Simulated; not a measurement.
Input, command and steps of a relaxation.

```yaml
crystal:
  lattice:
    - [5.7448289092, 0.0, 0.0]
    - [0.0, 3.8137608146, 0.0]
    - [0.0, 0.0, 5.8902406074]
  atoms:
    - { symbol: Li, position: [0.5, 0.9148634301, 0.042568285] }
    - { symbol: Li, position: [0.5, 0.0851365699, 0.542568285] }
    - { symbol: Pt, position: [0.2702500464, 0.25, 0.1907382372] }
    - { symbol: Pt, position: [0.7297499536, 0.25, 0.1907382372] }
    - { symbol: Pt, position: [0.2702500464, 0.75, 0.6907382372] }
    - { symbol: Pt, position: [0.7297499536, 0.75, 0.6907382372] }
basis:
  ecutwfc: 420
kpoints:
  mp_grid: { grid: [4, 4, 4] }
hamiltonian:
  xc: pbe
scf:
  occupations: { method: gaussian, width: 0.1 }
  lower_state_search: "off"
output:
  forces: true
  stress: true
  eigenvalues: true
relax:
  adjacent_minimum: "off"
  f_tol: 0.04
  max_steps: 70
  cell: { stress_tol: 0.4 }
```

```bash
dft run input.yaml --threads 1 --pin off --max-ram 2560MiB --backend cpu --events-out ev --progress --plain --runs-dir out
```

Computed with DFT PBE, scalar-relativistic, plane waves, PAW.

Of 17 frames 10 are shown, positions in Å and forces in eV/Å; the SCF threshold varies from step to step. Steps run on the plane waves of an earlier cell, with a Pulay correction in the pressure. The basis is chosen afresh for the last frame, the zero of the energies, and at times for earlier ones too; energy and pressure step there, also at an unchanged geometry. Here that happened at step 14 (-20 meV/atom, 2.1 GPa); the frames before carry an error of that size.

```xyz
6
Lattice="5.7448 0.0000 0.0000 0.0000 3.8138 0.0000 0.0000 0.0000 5.8902" Properties=species:S:1:pos:R:3:forces:R:3 pbc="T T T" step=1 free_energy_over_end_meV_per_atom=1609.38 pressure_GPa=-2.60
Li    2.8724    3.4891    0.2507    0.0000   -3.6912   -1.9042
Li    2.8724    0.3247    3.1959    0.0000    3.6912   -1.9042
Pt    1.5525    0.9534    1.1235   -2.4755    2.0036    0.9521
Pt    4.1923    0.9534    1.1235    2.4755    2.0036    0.9521
Pt    1.5525    2.8603    4.0686   -2.4755   -2.0036    0.9521
Pt    4.1923    2.8603    4.0686    2.4755   -2.0036    0.9521
6
Lattice="5.4337 0.0000 0.0000 0.0000 3.5428 0.0000 0.0000 0.0000 5.3095" Properties=species:S:1:pos:R:3:forces:R:3 pbc="T T T" step=3 free_energy_over_end_meV_per_atom=846.39 pressure_GPa=-4.65
Li    2.7168    3.0593    0.2374    0.0000   -1.2118   -0.1141
Li    2.7168    0.4834    2.8921    0.0000    1.2118   -0.1141
Pt    1.2750    1.0598    1.0070   -0.5078    1.2207    0.0571
Pt    4.1586    1.0598    1.0070    0.5078    1.2207    0.0571
Pt    1.2750    2.4830    3.6618   -0.5078   -1.2207    0.0571
Pt    4.1586    2.4830    3.6618    0.5078   -1.2207    0.0571
6
Lattice="5.8001 0.0000 0.0000 0.0000 3.3144 0.0000 0.0000 0.0000 4.7917" Properties=species:S:1:pos:R:3:forces:R:3 pbc="T T T" step=5 free_energy_over_end_meV_per_atom=533.12 pressure_GPa=-0.95
Li    2.9000    2.7312    0.2666    0.0000   -0.2366    0.1782
Li    2.9000    0.5832    2.6624    0.0000    0.2366    0.1782
Pt    1.2755    1.0201    0.8827   -0.0328   -0.0127   -0.0891
Pt    4.5246    1.0201    0.8827    0.0328   -0.0127   -0.0891
Pt    1.2755    2.2943    3.2785   -0.0328    0.0127   -0.0891
Pt    4.5246    2.2943    3.2785    0.0328    0.0127   -0.0891
6
Lattice="6.0873 0.0000 0.0000 0.0000 3.1373 0.0000 0.0000 0.0000 4.5877" Properties=species:S:1:pos:R:3:forces:R:3 pbc="T T T" step=6 free_energy_over_end_meV_per_atom=397.34 pressure_GPa=3.46
Li    3.0436    2.5005    0.2673    0.0000   -0.0600    0.1292
Li    3.0436    0.6368    2.5611    0.0000    0.0600    0.1292
Pt    1.3023    0.9258    0.8391   -0.0948   -0.7875   -0.0646
Pt    4.7850    0.9258    0.8391    0.0948   -0.7875   -0.0646
Pt    1.3023    2.2115    3.1329   -0.0948    0.7875   -0.0646
Pt    4.7850    2.2115    3.1329    0.0948    0.7875   -0.0646
6
Lattice="6.5898 0.0000 0.0000 0.0000 2.7718 0.0000 0.0000 0.0000 4.6547" Properties=species:S:1:pos:R:3:forces:R:3 pbc="T T T" step=8 free_energy_over_end_meV_per_atom=118.58 pressure_GPa=5.55
Li    3.2949    2.1218    0.2385    0.0000   -0.1335   -0.1562
Li    3.2949    0.6500    2.5658    0.0000    0.1335   -0.1562
Pt    1.3547    0.7009    0.8677    0.0304   -0.0249    0.0781
Pt    5.2351    0.7009    0.8677   -0.0304   -0.0249    0.0781
Pt    1.3547    2.0709    3.1950    0.0304    0.0249    0.0781
Pt    5.2351    2.0709    3.1950   -0.0304    0.0249    0.0781
6
Lattice="7.1574 0.0000 0.0000 0.0000 2.6244 0.0000 0.0000 0.0000 4.6703" Properties=species:S:1:pos:R:3:forces:R:3 pbc="T T T" step=10 free_energy_over_end_meV_per_atom=38.48 pressure_GPa=2.88
Li    3.5787    1.9684    0.2028    0.0000   -0.0145   -0.1286
Li    3.5787    0.6560    2.5379    0.0000    0.0145   -0.1286
Pt    1.4924    0.6476    0.8888   -0.1487    0.1223    0.0643
Pt    5.6650    0.6476    0.8888    0.1487    0.1223    0.0643
Pt    1.4924    1.9768    3.2240   -0.1487   -0.1223    0.0643
Pt    5.6650    1.9768    3.2240    0.1487   -0.1223    0.0643
6
Lattice="7.0920 0.0000 0.0000 0.0000 2.6754 0.0000 0.0000 0.0000 4.6861" Properties=species:S:1:pos:R:3:forces:R:3 pbc="T T T" step=12 free_energy_over_end_meV_per_atom=31.24 pressure_GPa=-0.55
Li    3.5460    2.0083    0.1418    0.0000    0.0101   -0.0088
Li    3.5460    0.6670    2.4849    0.0000   -0.0101   -0.0088
Pt    1.4628    0.6780    0.9226   -0.0199   -0.1128    0.0044
Pt    5.6292    0.6780    0.9226    0.0199   -0.1128    0.0044
Pt    1.4628    1.9974    3.2657   -0.0199    0.1128    0.0044
Pt    5.6292    1.9974    3.2657    0.0199    0.1128    0.0044
6
Lattice="7.1207 0.0000 0.0000 0.0000 2.6604 0.0000 0.0000 0.0000 4.6836" Properties=species:S:1:pos:R:3:forces:R:3 pbc="T T T" step=13 free_energy_over_end_meV_per_atom=30.06 pressure_GPa=0.08
Li    3.5604    1.9955    0.1345    0.0000   -0.0001   -0.0018
Li    3.5604    0.6649    2.4763    0.0000    0.0001   -0.0018
Pt    1.4677    0.6653    0.9258   -0.0063   -0.0029    0.0009
Pt    5.6530    0.6653    0.9258    0.0063   -0.0029    0.0009
Pt    1.4677    1.9951    3.2676   -0.0063    0.0029    0.0009
Pt    5.6530    1.9951    3.2676    0.0063    0.0029    0.0009
6
Lattice="7.2532 0.0000 0.0000 0.0000 2.6579 0.0000 0.0000 0.0000 4.6777" Properties=species:S:1:pos:R:3:forces:R:3 pbc="T T T" step=15 free_energy_over_end_meV_per_atom=2.44 pressure_GPa=0.89
Li    3.6266    1.9936    0.1315    0.0000   -0.0004    0.0054
Li    3.6266    0.6643    2.4704    0.0000    0.0004    0.0054
Pt    1.5078    0.6645    0.9260   -0.0038    0.0001   -0.0027
Pt    5.7454    0.6645    0.9260    0.0038    0.0001   -0.0027
Pt    1.5078    1.9934    3.2649   -0.0038   -0.0001   -0.0027
Pt    5.7454    1.9934    3.2649    0.0038   -0.0001   -0.0027
6
Lattice="7.3881 0.0000 0.0000 0.0000 2.6544 0.0000 0.0000 0.0000 4.6713" Properties=species:S:1:pos:R:3:forces:R:3 pbc="T T T" step=17 free_energy_over_end_meV_per_atom=0.00 pressure_GPa=-0.11
Li    3.6940    1.9911    0.1320    0.0000   -0.0006    0.0053
Li    3.6940    0.6632    2.4677    0.0000    0.0006    0.0053
Pt    1.5433    0.6636    0.9244    0.0083    0.0002   -0.0026
Pt    5.8448    0.6636    0.9244   -0.0083    0.0002   -0.0026
Pt    1.5433    1.9908    3.2600    0.0083   -0.0002   -0.0026
Pt    5.8448    1.9908    3.2600   -0.0083   -0.0002   -0.0026
```

The start is a random arrangement. At the end the space group is Amm2 (tolerance 0.05 Å).

Time: 3.9 min on 1 thread of Arm Neoverse V1, on a shared host, peak memory 0.41 GiB.

The k mesh is coarse. Spin–orbit coupling is left out, which can shift energies with elements as heavy as these.